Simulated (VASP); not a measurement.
# Settings for ZnSe: mode Grüneisen parameters at the zone centre

ZnSe, F-43m (no. 216), 2 atoms in the cell. PBE, mode Grueneisen parameters; PAW potentials Se, Zn (PBE set). VASP 6.6.1.

Wanted: mode Grüneisen parameters within 0.05.

Geometry: relaxed with this functional.

The series start from Plane-wave cutoff (eV): 360; k mesh: 6x6x6; SCF threshold (eV): 1e-7; Precision mode: Accurate. Each series keeps the choices made before it, and each single choice may use up half of a tolerance. Times cover all steps of a run.

## Plane-wave cutoff (eV)

| Plane-wave cutoff (eV) | Mode Grüneisen parameters, largest deviation | Time (s) |
|---|---|---|
| 280 | 0.065 | 58 |
| 320 | 0.066 | 59 |
| 360 | 0.009 | 86 |
| 410 | 0.009 | 93 |
| 500 (reference) | 0.000 | 143 |

## k mesh

| k mesh | Mode Grüneisen parameters, largest deviation | Time (s) |
|---|---|---|
| 4x4x4 | 0.015 | 64 |
| 6x6x6 | 0.003 | 86 |
| 8x8x8 | 0.000 | 136 |
| 10x10x10 (reference) | 0.000 | 242 |

## SCF threshold (eV)

| SCF threshold (eV) | Mode Grüneisen parameters, largest deviation |
|---|---|
| 1e-6 | 0.004 |
| 1e-7 | 0.000 |
| 1e-8 (reference) | 0.000 |

## Precision mode

| Precision mode | Mode Grüneisen parameters, largest deviation | Time (s) |
|---|---|---|
| Accurate | 0.000 | 55 |
| Normal | 0.159 | 32 |
| Single | 0.360 | 39 |

## Question

The rows run from the loosest to the tightest (no order: precision mode). For each series: choose the loosest value from which every tighter one stays within half of the tolerance; where there is no order, keep the first row unless others stay within half of the tolerance and take at least 30 % less time, and then take the fastest.

## Answer

- Plane-wave cutoff (eV): 360
- k mesh: 4x4x4
- SCF threshold (eV): 1e-6
- Precision mode: Accurate

## All choices together

| Input | Mode Grüneisen parameters, largest deviation |
|---|---|
| program defaults, k mesh 4x4x4 (naive) | 0.513 |
| chosen settings | 0.019 |
| reference settings throughout | 0.000 |

The tolerance is met.

Values of the reference run: Mode Grüneisen parameters: 1.805, 1.805, 1.805.

## The input

INCAR:
```
PREC = Accurate
ENCUT = 360
EDIFF = 1E-6
ISMEAR = 0
SIGMA = 0.02
LREAL = False
LASPH = True
ALGO = Normal
NELM = 120
LWAVE = False
LCHARG = False
GGA = PE
KPAR = 2
IBRION = 6
NFREE = 2
POTIM = 0.015
NSW = 1
ISIF = 2
```

KPOINTS:
```
Automatic mesh
0
Gamma
  4 4 4
  0 0 0
```

POSCAR.step1:
```
SeZn
 1.0000000000000000
     0.0000000000000000    2.8602176518432976    2.8602176518432976
     2.8602176518432976    0.0000000000000000    2.8602176518432976
     2.8602176518432976    2.8602176518432976    0.0000000000000000
 Se  Zn
   1   1
Direct
  0.7500000000000003  0.7500000000000000  0.7500000000000003
  0.0000000000000000  0.0000000000000000 -0.0000000000000000
```

POSCAR.step2:
```
SeZn
 1.0000000000000000
     0.0000000000000000    2.8698157695893238    2.8698157695893238
     2.8698157695893238    0.0000000000000000    2.8698157695893238
     2.8698157695893238    2.8698157695893238    0.0000000000000000
 Se  Zn
   1   1
Direct
  0.7500000000000004  0.7500000000000002  0.7499999999999997
  0.0000000000000000  0.0000000000000000 -0.0000000000000000
```

POSCAR.step3:
```
SeZn
 1.0000000000000000
     0.0000000000000000    2.8793501112894586    2.8793501112894586
     2.8793501112894586    0.0000000000000000    2.8793501112894586
     2.8793501112894586    2.8793501112894586    0.0000000000000000
 Se  Zn
   1   1
Direct
  0.7500000000000001  0.7500000000000001  0.7500000000000003
  0.0000000000000000  0.0000000000000000 -0.0000000000000000
```

Commands (each step's output is kept before the next begins):
```
cat potpaw_PBE.64/Se/POTCAR potpaw_PBE.64/Zn/POTCAR > POTCAR
cp POSCAR.step1 POSCAR
mpirun -np 2 vasp_std > vasp.out
rm WAVECAR CHG
cp POSCAR.step2 POSCAR
mpirun -np 2 vasp_std > vasp.out
rm WAVECAR CHG
cp POSCAR.step3 POSCAR
mpirun -np 2 vasp_std > vasp.out
```

Limits: the long-range field of polar modes isn't in these frequencies, so the longitudinal modes come out as transverse ones; the cell was relaxed beforehand at a higher cutoff and on a dense mesh; whether these settings would do for relaxing it wasn't tried.

The chosen input took VASP 6.6.1 55 s on 2 cores (Intel Xeon Platinum 8488C (Sapphire Rapids)), a shared host.
